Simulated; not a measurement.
## Strain and the gap of MgCl2 (CdI2 type)

MgCl2 built on the CdI2 prototype, relaxed with r2SCAN+rVV10. The symmetry is P-3m1 (No. 164, trigonal); a = 3.622 Å, c = 5.829 Å in the conventional setting, 22.08 Å³ an atom. Mg is surrounded by 6 Cl at 2.50 Å; Cl is surrounded by 3 Mg at 2.50 Å.

The axes x, y and z are those of this cell:
```
CELL_PARAMETERS angstrom
3.62230 0.00000 0.00000
-1.81115 3.13701 0.00000
0.00000 0.00000 5.82913
ATOMIC_POSITIONS crystal
Mg 0.00000 0.00000 0.00000
Cl 0.33333 0.66667 0.23475
Cl 0.66667 0.33333 0.76525
```

Unstrained: PBE gives a direct gap of 5.554 eV at Γ. With r2SCAN the gap is 6.408 eV and direct, at Γ. HSE06 gives a direct gap of 6.951 eV at Γ. Meshes: PBE 12×12×4, r2SCAN 12×12×4, HSE06 6×6×4. Strains are changes of length per length, and xy shears are angles. After each strain the atoms were relaxed again with r2SCAN+rVV10 within the symmetry that the strain leaves, so tilts or polar shifts that break it weren't tested; points keep the names that they have in the unstrained zone. The calculation is spin-unpolarised, and the structure need not be a phase that has been made.

Changes of the least gap in eV (an overlap counts as a negative gap):
```tsv
strain	volume change (%)	space group	PBE	r2SCAN	HSE06
xy shear, engineering strain (angle) +4.0 %	0.0	P-1	-0.015	-0.016	-0.016
uniaxial -2.5 % along z	-2.5	P-3m1	-0.074	-0.073	-0.075
isotropic -2.5 % on every length	-7.3	P-3m1	+0.264	+0.293	+0.280
epitaxial -2.5 % in the xy plane, free normal strain +1.50 %	-3.5	P-3m1	+0.374	+0.397	+0.390
epitaxial -1.5 % in the xy plane, free normal strain +0.75 %	-2.2	P-3m1	+0.219	+0.233	+0.229
```

Xy shear, engineering strain (angle) +4.0 %. HSE06: the gap goes from 6.951 to 6.935 eV (-0.016 eV). Stress change with PBE, compression positive: xx +0.04, yy +0.11, zz +0.03, xy -1.08, xz +0.08 GPa.

Uniaxial -2.5 % along z, other directions held. HSE06: the gap goes from 6.951 to 6.876 eV (-0.075 eV). Stress change with PBE, compression positive: xx +0.31, yy +0.31, zz +0.80 GPa.

Isotropic -2.5 % on every length. HSE06: the gap goes from 6.951 to 7.231 eV (+0.280 eV). Stress change with PBE, compression positive: xx +3.22, yy +3.22, zz +1.75 GPa. For HSE06, dE_g/d ln V = -3.7 eV over this step.

Epitaxial -2.5 % in the xy plane, free normal strain +1.50 %. HSE06: the gap goes from 6.951 to 7.341 eV (+0.390 eV); least and direct gap lie within 0.04 eV, so its kind isn't settled. Stress change with PBE, compression positive: xx +2.55, yy +2.55, zz +0.20 GPa.

Epitaxial -1.5 % in the xy plane, free normal strain +0.75 %. HSE06: the gap goes from 6.951 to 7.180 eV (+0.229 eV). Stress change with PBE, compression positive: xx +1.49, yy +1.49, zz +0.16 GPa.

The meshes of the hybrids are coarse, so their gaps aren't converged to the digits shown.

Wall time of the runs with 3 atoms in the input: PBE single point (6 runs), 1.8 to 7.1 s each; r2SCAN single point (6 runs), 4.8 to 20 s each; HSE06 single point (6 runs), 33 to 73 s each. They ran on 2 threads (processor not recorded). Launch command: `dft run input.yaml --threads 2 --pin off --max-ram 2211MiB --backend cpu --events-out ev --progress --plain --runs-dir out`. This isn't a like-for-like benchmark. The program was a development build.
